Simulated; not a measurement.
Forms of Sn4Ge3Te: one energy to predict

Method: DFT PBE, scalar-relativistic, plane waves, PAW. All cells share a 420 eV cutoff and Γ-centred k meshes spaced about 0.3 Å⁻¹ or finer (0.25 for metals, 2π included). No spin polarisation.

All energies are static (0 K, no zero-point motion). Rows are sorted by volume; energies count from the lowest form computed. Coordination counts Ge or Te atoms around Sn (for each partner element, those within 1.25 times its shortest distance or 1.15 times the sum of covalent radii, where it is the nearest in units of that sum or under 1.3). The table shows 5 of 6 forms computed.

| row | form | source | atoms | coordination | V (Å³/atom) | gap on mesh (eV) | ΔE (meV/atom) |
| --- | --- | --- | --- | --- | --- | --- | --- |
| 1 | Cmmm | invented | 8 | Sn 6 | 26.1 | 0 | 0 |
| 2 | P4/mmm | invented | 8 | Sn 6 | 26.4 | 0 | 15 |
| 3 | Pm-3m | invented | 8 | Sn 6 | 26.5 | 0 | 34 |
| 4 | P-4m2 | invented | 8 | Sn 4 | 33.5 | 0 | ? |
| 5 | P-43m | invented | 8 | Sn 4 | 33.7 | 0 | 6 |

The cell of row 4:

```yaml
crystal:
  lattice:
    - [4.47440, 0.00000, 0.00000]
    - [0.00000, 4.47440, 0.00000]
    - [0.00000, 0.00000, 13.39652]
  atoms:
    - { symbol: Sn, position: [0.50000, 0.00000, 0.65581] }
    - { symbol: Sn, position: [0.00000, 0.50000, 0.34419] }
    - { symbol: Sn, position: [0.50000, 0.00000, 0.11533] }
    - { symbol: Sn, position: [0.00000, 0.50000, 0.88467] }
    - { symbol: Ge, position: [0.50000, 0.50000, 0.23005] }
    - { symbol: Ge, position: [0.00000, 0.00000, 0.00000] }
    - { symbol: Ge, position: [0.50000, 0.50000, 0.76995] }
    - { symbol: Te, position: [0.00000, 0.00000, 0.50000] }
```

Q: Estimate the missing energy, and say where the row ranks.

A: 23 meV/atom, which puts it above row 2 and below row 3. Counting Ge or Te atoms around Sn, row 4 has Sn 4 and the lowest form (row 1) has Sn 6.

An observed structure of this formula, if there is one, may be missing.

For metals, differences of a few meV/atom aren't resolved. These runs have no spin–orbit coupling, which can matter for Te. Even the lowest of the cells shown lies +0.09 eV/atom against the elements. Cells relaxed within their symmetry can be saddle points. Some candidate types were left out of the draw beforehand, so a known form may be missing.

Wall time of the runs, where recorded: PBE cell relaxation (12 runs, 8 atoms), 17 s to 7.1 min each on one thread; PBE phonon run, 18 min on 3 threads. They ran on Intel Xeon 6975P-C (Granite Rapids). Launch command of the longest: `dft run input.yaml --threads 3 --pin off --max-ram 7680MiB --backend cpu --events-out ev --progress --plain --runs-dir out`. This isn't a like-for-like benchmark. The hosts were shared, so the times are rough. The program was a development build.
